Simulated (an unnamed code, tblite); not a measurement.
# Cd2SeS with GFN2-xTB from a Python script

These are simulated results from tblite 0.8.0, not measurements. The cell was built from a prototype and was relaxed with r2SCAN in plane waves (unnamed code). It may be hypothetical. All runs are without spin polarisation.

Space group P4/mmm (No. 123), tetragonal; a = 3.944 Å, c = 5.568 Å in the conventional setting, 21.65 Å³ an atom. Around S lie 6 Cd at 2.78–2.79 Å; around Cd lie 2 S at 2.78 Å and 4 Se at 2.79 Å; around Se lie 6 Cd at 2.78–2.79 Å; around Cd lie 2 Se at 2.78 Å and 4 S at 2.79 Å.

tblite solves periodic systems at the zone centre alone, so the script builds a cluster of 3×3×2 conventional cells (72 atoms), which folds in a coarse mesh of k points.

run.py reads:

```python
import json
from ase import Atoms
from ase.build import make_supercell
from ase.units import Bohr, GPa, Hartree
from tblite.interface import Calculator

atoms = Atoms(['S', 'Cd', 'Se', 'Cd'],
              cell=[[3.943902, -0.0, 0.0], [-0.0, 3.943902, 0.0], [0.0, 0.0, 5.567746]],
              scaled_positions=[[0.0, 0.0, 0.0], [0.0, 0.0, 0.5], [0.5, 0.5, 0.5], [0.5, 0.5, 0.0]],
              pbc=True)
cluster = make_supercell(atoms, [[3, 0, 0], [0, 3, 0], [0, 0, 2]])
calc = Calculator('GFN2-xTB', cluster.numbers, cluster.positions / Bohr, lattice=cluster.cell[:] / Bohr, periodic=cluster.pbc)
calc.set('temperature', 0.02 / Hartree)
calc.set('max-iter', 150)
res = calc.singlepoint()
levels = res.get('orbital-energies') * Hartree
nv = round(res.get('orbital-occupations').sum() / 2)
cells = len(cluster) // len(atoms)
out = {'energy_per_cell': res.get('energy') * Hartree / cells, 'homo': levels[nv - 1], 'lumo': levels[nv],
       'stress': (-res.get('virial') * Hartree / cluster.get_volume() / GPa).tolist(), 'charges': res.get('charges')[:len(atoms)].tolist(), 'electrons': 2 * nv / cells}
json.dump(out, open('results.json', 'w'))
for key, value in out.items():
    print(key, value)
```

Command: `python run.py`.

What it printed:

```
------------------------------------------------------------
  cycle        total energy    energy error   density error
------------------------------------------------------------
      1     -129.3331981876  -1.2959198E+02   4.5674946E-01
      2     -140.3195992535  -1.0986401E+01   2.0276089E-01
      3     -140.6187358122  -2.9913656E-01   1.0241299E-01
      4     -140.6388124122  -2.0076600E-02   3.3334166E-02
      5     -140.6429278150  -4.1154028E-03   3.5301544E-02
      6     -140.6585061504  -1.5578335E-02   1.2276176E-02
      7     -140.6431415452   1.5364605E-02   1.3459207E-02
      8     -140.6566946015  -1.3553056E-02   6.7764369E-03
      9     -140.6582482300  -1.5536285E-03   3.8998585E-03
     10     -140.6591768370  -9.2860699E-04   1.6394034E-03
     11     -140.6592892747  -1.1243770E-04   7.4254658E-04
     12     -140.6592928044  -3.5297176E-06   5.4727492E-04
     13     -140.6592988990  -6.0946157E-06   3.7085527E-04
     14     -140.6593050462  -6.1472020E-06   2.3820707E-04
     15     -140.6593073660  -2.3198149E-06   1.0644806E-04
     16     -140.6593076223  -2.5627034E-07   8.2229587E-05
     17     -140.6593078452  -2.2284848E-07   2.2374874E-05
     18     -140.6593078525  -7.3194997E-09   1.1816542E-05
------------------------------------------------------------

energy_per_cell -212.640817994109
homo -10.3227944649386
lumo -10.322794369142152
stress [[4.071810620261159, -6.17878354081259e-08, 3.4486575984584505e-07], [-6.178783547991015e-08, 4.071810620260749, 3.448657516973046e-07], [3.448657598520308e-07, 3.4486575176374413e-07, 3.093856255306411]]
charges [-0.41754928066568286, 0.3387600856567867, -0.28161341990524885, 0.36044956955081475]
electrons 16.0
```

The cycle table is in hartree for the whole cluster, and the lines after it are in eV (the energy for one cell). The printed stress is in GPa and positive in compression, and the pressure is its mean diagonal.

GFN2-xTB gives no gap at the points read. On the same cell, plane-wave PBE (unnamed code, 6×6×6 k points and the special points) gives no gap (an overlap of 0.35 eV at the points read) and r2SCAN a gap of 0.12 eV; on shared hosts these took about 8.7 and 21 core-seconds on the 4-atom cell. Semilocal gaps usually lie below measured ones.

The same script was run on cells scaled at fixed shape and fractional coordinates:

```
volume (Å³/atom)  energy (meV/atom)  pressure (GPa, positive in compression)  gap (eV)
           19.05              123.7                                    11.81      0.03
           20.35               45.0                                     7.46      0.01
           21.65                0.0                                     3.75      0.00
           22.95              -19.4                                     0.99      0.00
           24.25              -18.9                                    -1.20      0.00
```

A Birch-Murnaghan fit puts the minimum at 23.55 Å³/atom, 8.8 % above the given cell, with a bulk modulus of 38.9 GPa at fixed shape.

xTB was fitted mostly to molecules, and a small cluster samples few k points, so gaps, pressures and kinks along a curve can be far from a solid's.

The runs are scalar-relativistic, without spin-orbit coupling.
